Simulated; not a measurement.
# Relaxing Sn₃Pt

All numbers below come from an electronic-structure code, DFT PBE, scalar-relativistic, plane waves, PAW. Cutoff 420 eV, Γ-centred k mesh, Gaussian smearing, no spin polarisation in the final step.

The start puts Sn₃Pt on the ReO3 structure type (Pm-3m, No. 221), with Pt in place of Re, Sn in place of O, at a guessed volume.

```yaml
crystal:
  lattice:
    - [4.88652, 0.00000, 0.00000]
    - [0.00000, 4.88652, 0.00000]
    - [0.00000, 0.00000, 4.88652]
  atoms:
    - { symbol: Sn, position: [0.50000, 0.00000, 0.00000] }
    - { symbol: Sn, position: [0.00000, 0.50000, 0.00000] }
    - { symbol: Sn, position: [0.00000, 0.00000, 0.50000] }
    - { symbol: Pt, position: [0.00000, 0.00000, 0.00000] }
```

Cell and atoms relax at zero pressure; the relaxation can't lower the symmetry of the start. After a coarse first stage the cell is made exact in the group found at 0.06 Å.

Energies over the elements count from the elements' standard structures at the same level, with no empirical corrections.

(1) Which crystal results?

(2) What are its volume, energy, density and gap?

## Answers

(1) It keeps Pm-3m (No. 221). The result has the ReO3 structure. Conventional cell: a = 5.321 Å. Sn is coordinated by 2 Pt at 2.66 Å; Pt has 6 Sn at 2.66 Å.

Space group Pm-3m (No. 221). a = 5.321 Å, b = 5.321 Å, c = 5.321 Å, α = 90.00°, β = 90.00°, γ = 90.00°
```tsv
atom	site	symmetry	x	y	z
Sn	3d	4/mm.m	0.5000	0.0000	0.0000
Pt	1a	m-3m	0.0000	0.0000	0.0000
```

(2) The volume per atom is 37.66 Å³, the density is 6.08 g/cm³ and the energy over the elements is 0.34 eV/atom. The gap on the 10×10×10 mesh is 0 eV (a metal).

The final run used a 10×10×10 mesh on its 4-atom cell and 0.10 eV smearing. The k mesh leaves about 4 meV/atom of noise in metals. Spin–orbit coupling is left out. A structure relaxed within its symmetry needn't be a true minimum. The steps took roughly 90 core-seconds in all.

Cost: 3 runs of about 1.5 core-minutes in all, on Intel Xeon Platinum 8259CL (Skylake/Cascade Lake) (shared hosts).